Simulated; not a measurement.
The calculation used DFT PBE, scalar-relativistic, plane waves, PAW. All cells share a 420 eV cutoff and Γ-centred k meshes spaced about 0.3 Å⁻¹ or finer (0.25 for metals, 2π included). No spin polarisation in the final relaxations.

Temperature and zero-point effects are left out. All come from trial cells, and lower structures may exist.

Question: Which of these relaxed structures of ZrSb4S3 is the lowest in energy?
A.

```
CELL_PARAMETERS angstrom
4.17912 0.00000 0.00000
0.00000 3.90942 0.00000
-1.66180 0.00000 13.06025
ATOMIC_POSITIONS crystal
Zr 0.77142 0.00000 0.39526
Sb 0.25060 0.50000 0.34268
Sb 0.66269 0.50000 0.87748
Sb 0.33401 0.00000 0.55767
Sb 0.54734 0.00000 0.16162
S 0.85956 0.50000 0.08785
S 0.28535 0.50000 0.68185
S 0.28903 0.00000 0.89559
```

B.

```
CELL_PARAMETERS angstrom
2.98843 -8.04739 0.00000
2.98843 8.04739 0.00000
-2.55338 0.00000 4.37968
ATOMIC_POSITIONS crystal
Zr 0.00000 0.00000 0.00000
Sb 0.40117 0.59883 0.00000
Sb 0.59883 0.40117 0.00000
Sb 0.00000 0.50000 0.50000
Sb 0.50000 0.00000 0.50000
S 0.15579 0.84421 0.00000
S 0.84421 0.15579 0.00000
S 0.00000 0.00000 0.50000
```

C.

```
CELL_PARAMETERS angstrom
1.87349 1.08166 18.03013
-1.87349 1.08166 18.03013
0.00000 -2.16332 18.03013
ATOMIC_POSITIONS crystal
Zr 0.50000 0.50000 0.50000
Sb 0.07444 0.07444 0.07444
Sb 0.92556 0.92556 0.92556
Sb 0.29682 0.29682 0.29682
Sb 0.70318 0.70318 0.70318
S 0.19314 0.19314 0.19314
S 0.80686 0.80686 0.80686
S 0.00000 0.00000 0.00000
```

Answer: C. It has space group R-3m (No. 166); the next, B, with space group C2/m (No. 12), lies 228 meV/atom higher. Counting S or Sb atoms around Zr (for each partner element, those within 1.25 times its shortest distance or 1.15 times the sum of covalent radii, where it is the nearest in units of that sum or under 1.3; a plus sign parts groups by distance over the sum of covalent radii), the lowest has Zr 6 and the next has Zr 4+4. The lowest holds Sb–Sb nets (shortest 2.98 Å); the next holds Sb–Sb chains (shortest 2.99 Å).

Weakly bound directions are ill-defined at this level, which has no dispersion term (R-3m), and this can change margins and order among such cells. Spin–orbit coupling, which can matter for Sb, is left out. Cells relaxed within their symmetry can be saddle points. Some candidate types were left out of the draw beforehand, so a known form may be missing.

Cost: 6 of the runs behind this (inputs of 8 atoms; 3 unconverged or failed) lasted 2.8 to 15 min of wall time each (median 5.2 min), on one thread of Arm Neoverse V1. Launch command: `dft run input.yaml --threads 1 --pin off --max-ram 2560MiB --backend cpu --events-out ev --progress --plain --runs-dir out`. The hosts were shared with other jobs. The program was a development build.
